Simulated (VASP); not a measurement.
**VASP 6.6.1 run: MgTe**

INCAR

```
PREC = Accurate
SIGMA = 0.02
ISIF = 2
ENCUT = 520
METAGGA = RSCAN
LWAVE = .FALSE.
NBANDS = 11
LREAL = Auto
EDIFF = 1E-7
LCHARG = .FALSE.
IBRION = -1
ISMEAR = -1
NELM = 71
NSW = 0
LASPH = .TRUE.
```

KPOINTS

```
KPOINTS created by Atomic Simulation Environment
0
Gamma
8 8 8
0 0 0
```

POSCAR

```
Mg Te
 1.0000000000000000
     0.0000000000000000    3.2331115452892232    3.2331115452892232
     3.2331115452892232    0.0000000000000000    3.2331115452892232
     3.2331115452892232    3.2331115452892232    0.0000000000000000
 Mg  Te
   1   1
Cartesian
  0.0000000000000000  0.0000000000000000 -0.0000000000000000
  1.6165557726446114  1.6165557726446114  1.6165557726446114
```

The recommended PBE PAW datasets give the neutral cell 8 valence electrons.

Command

```
mpirun -np 1 vasp_std
```

OSZICAR

```
N       E                     dE             d eps       ncg     rms          rms(c)
DAV:   1    -0.243897037738E+02   -0.24390E+02   -0.30296E+03   638   0.552E+02
DAV:   2    -0.526344292922E+02   -0.28245E+02   -0.27043E+02   779   0.846E+01
DAV:   3    -0.542208352390E+02   -0.15864E+01   -0.15836E+01   783   0.217E+01
DAV:   4    -0.542428066651E+02   -0.21971E-01   -0.21970E-01   783   0.310E+00
DAV:   5    -0.542432539312E+02   -0.44727E-03   -0.44726E-03   765   0.425E-01    0.274E+00
DAV:   6    -0.532057199554E+02    0.10375E+01   -0.38511E-01   650   0.298E+00    0.217E+00
DAV:   7    -0.532108502596E+02   -0.51303E-02   -0.23332E-01   710   0.202E+00    0.942E-01
DAV:   8    -0.532163283910E+02   -0.54781E-02   -0.79596E-03   797   0.510E-01    0.326E-01
DAV:   9    -0.532168822480E+02   -0.55386E-03   -0.84445E-04   752   0.223E-01    0.146E-01
DAV:  10    -0.532168962473E+02   -0.13999E-04   -0.23088E-05   743   0.360E-02    0.493E-02
DAV:  11    -0.532169026855E+02   -0.64382E-05   -0.67183E-06   716   0.207E-02    0.763E-03
DAV:  12    -0.532169024346E+02    0.25082E-06   -0.19560E-07   802   0.219E-03    0.526E-03
DAV:  13    -0.532169023832E+02    0.51459E-07   -0.84190E-08   692   0.218E-03
   1 F= -.53216902E+02 E0= -.53216902E+02  d E =-.257664E-11
```

From OUTCAR

```
k-points           NKPTS =     29   k-points in BZ     NKDIM =     29   number of bands    NBANDS=     11

   NELECT =       8.0000    total number of electrons

   dimension x,y,z NGX =    36 NGY =   36 NGZ =   36
   dimension x,y,z NGXF=    72 NGYF=   72 NGZF=   72

  energy-cutoff  :      520.00
  volume of cell :       67.59
      direct lattice vectors                 reciprocal lattice vectors
     0.000000000  3.233111545  3.233111545    -0.154649783  0.154649783  0.154649783
     3.233111545  0.000000000  3.233111545     0.154649783 -0.154649783  0.154649783
     3.233111545  3.233111545  0.000000000     0.154649783  0.154649783 -0.154649783

 k-points in reciprocal lattice and weights: KPOINTS created by Atomic Simulation Env
   0.00000000  0.00000000  0.00000000       0.002
   0.12500000  0.00000000  0.00000000       0.016
   0.25000000  0.00000000  0.00000000       0.016
   0.37500000  0.00000000  0.00000000       0.016
   0.50000000  0.00000000  0.00000000       0.008
   0.12500000  0.12500000  0.00000000       0.012
   0.25000000  0.12500000  0.00000000       0.047
   0.37500000  0.12500000  0.00000000       0.047
   ...

 E-fermi :   2.0266

 k-point     1 :       0.0000    0.0000    0.0000
  band No.  band energies     occupation
      1      -8.9094      2.00000
      2       1.5929      2.00000
      3       1.5929      2.00000
      4       1.5929      2.00000
      5       4.5963      0.00000
      6       7.5249      0.00000
      7       7.5249      0.00000
      8       7.5249      0.00000
      9      10.6882      0.00000
     10      10.6882      0.00000
     11      11.0146      0.00000

 k-point     2 :       0.1250    0.0000    0.0000
  band No.  band energies     occupation
      1      -8.8307      2.00000
      2       0.8447      2.00000
      3       1.5213      2.00000
      4       1.5213      2.00000
      5       5.2149      0.00000
      6       7.4761      0.00000
      7       7.7005      0.00000
      8       7.7005      0.00000
      9      10.2068      0.00000
     10      10.2068      0.00000
     11      11.5284      0.00000

 k-point     3 :       0.2500    0.0000    0.0000
  band No.  band energies     occupation
      1      -8.6258      2.00000
      2      -0.3734      2.00000
      3       1.3630      2.00000
      4       1.3630      2.00000
      5       5.5832      0.00000
      6       7.8597      0.00000
      7       7.8597      0.00000
      8       8.2088      0.00000
      9      10.1527      0.00000
     10      10.1527      0.00000
     11      11.0592      0.00000

 k-point     4 :       0.3750    0.0000    0.0000
  band No.  band energies     occupation
      1      -8.3943      2.00000
      2      -1.3102      2.00000
      3       1.2215      2.00000
      4       1.2215      2.00000
      5       5.4228      0.00000
      6       7.6747      0.00000
      7       7.6747      0.00000
      8       9.2561      0.00000
      9      11.1456      0.00000
     10      11.2304      0.00000
     11      11.2304      0.00000

 k-point     5 :       0.5000    0.0000    0.0000
  band No.  band energies     occupation
      1      -8.2884      2.00000
      2      -1.6622      2.00000
      3       1.1669      2.00000
      4       1.1669      2.00000
      5       5.3319      0.00000
      6       7.5586      0.00000
      7       7.5586      0.00000
      8       9.4265      0.00000
      9      12.0607      0.00000
     10      12.8972      0.00000
     11      12.8972      0.00000

 ...

  Total       -0.0111867     -0.0111867     -0.0111867      0.0000000      0.0000000      0.0000000
  in kB       -0.2651685     -0.2651685     -0.2651685      0.0000000      0.0000000      0.0000000
  external PRESSURE =      -0.2651685 kB  Pullay stress =       0.0000000 kB

 POSITION                                       TOTAL-FORCE (eV/Angst)
 -----------------------------------------------------------------------------------
      0.00000      0.00000      0.00000        -0.000000     -0.000000     -0.000000
      1.61656      1.61656      1.61656         0.000000      0.000000      0.000000
 -----------------------------------------------------------------------------------
    total drift:                                0.000000      0.000000      0.000000

  FREE ENERGIE OF THE ION-ELECTRON SYSTEM (eV)
  ---------------------------------------------------
  free  energy   TOTEN  =       -53.2169023832 eV

  energy  without entropy=      -53.2169023832  energy(sigma->0) =      -53.21690238
```

It converged. Results: gap between bands v and c on the k mesh 3.00 eV; least direct gap on the k mesh 3.00 eV; pressure 0.0 GPa. Band v is the last that the valence electrons fill when counted band by band, and c is the next.

On sound settings PBE gives a gap of 2.41 eV on its mesh and a pressure of 0.7 GPa for the intended cell.

The run took about 90 s on one core of a shared host (Intel Xeon Platinum 8488C) and held 0.21 GiB at most.
